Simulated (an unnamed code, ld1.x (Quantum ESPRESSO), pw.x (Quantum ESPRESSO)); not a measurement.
## boron: does the RRKJ potential hold in the solid?

| Quantity | Value |
| --- | --- |
| Element | boron (B) |
| Generator | ld1.x (Quantum ESPRESSO) 7.5 |
| Type | norm-conserving RRKJ (Kleinman–Bylander form) |
| Functional | LDA (PW92) |
| Relativity | scalar-relativistic |
| Frozen core | [He] |
| Valence charge | 3 |
| Reference configuration | 2s2 2p1 |
| Partial waves | 2s (bound): rc 1.40 bohr; 2p (bound): rc 3.15 bohr; 3d channel at 0.05 Ry: rc 2.95 bohr |
| Local potential | all-electron potential smoothed inside 1.85 bohr (lloc = -2) |
| Core correction | none |
| rho0 | 0.001 |

Atomic tests: cutoffs needed: 35 Ry and 50 Ry (the cutoffs (Ry, on a coarse ladder) from which the occupation-weighted sum of valence levels, in a spherical-Bessel basis at the reference potential, stays within 10 and 1 mRy of its value at 400 Ry); ghost test: no extra level below or beside the all-electron valence levels (s, p, d, f tested) (spherical-Bessel basis up to 400 Ry, 20 bohr box); configuration tests: 1 of 9 tests not solved or not reliable.

Crystal test: sc B in pw.x 7.5, no spin, 17³ k-points, Fermi–Dirac smearing 0.01 Ry, cutoffs 60/240 Ry. The reference is all-electron LAPW (unnamed code) with the same functional, mesh and smearing; V0 and B0 come from Birch–Murnaghan fits to the pressures at five volumes. Errors are pseudo minus all-electron; Δ is the rms difference of the E(V) curves that follow from these fits, minima aligned, over ±6 % about the mean V0. Mesh and smearing are coarse, so the numbers serve the comparison and aren't converged zero-temperature values; the lattice is a test structure that the element need not adopt.

```tsv
V (Å³/atom)	P all-electron (GPa)	P pseudo (GPa)
6.193	12.68	-51.86
6.356	5.37	-53.07
6.519	-1.14	-54.05
6.682	-6.94	-54.83
6.845	-12.11	-55.44
```

All-electron: a0 = 1.865 Å (V0 = 6.49 Å³/atom), B0 = 249.7 GPa.

Pseudopotential: mean pressure error (GPa): -53.43. The pressure does not cross zero within the volumes sampled, so no fit is given. The largest radius (3.15 bohr) exceeds half the bond length (1.77 bohr), so the spheres overlap, which is one possible source of error among others. This is a poor potential for the solid. Atomic configuration tests: 1 of 9 tests not solved or not reliable.

Problem. At the middle volume, how do free energy and pressure move when the wave cutoff is lowered (ecutrho kept at four times it)?

Solution.

```csv
cutoff (Ry),shift of F (meV/atom),shift of P (GPa)
27,+208.4,-11.75
36,+63.0,-4.74
48,+10.6,-1.16
```

The run at the middle volume (165 k-points, 5 iterations) took about 4 s on one core of a shared host (Neoverse-V1, 32 threads, 247 GiB, load 21).
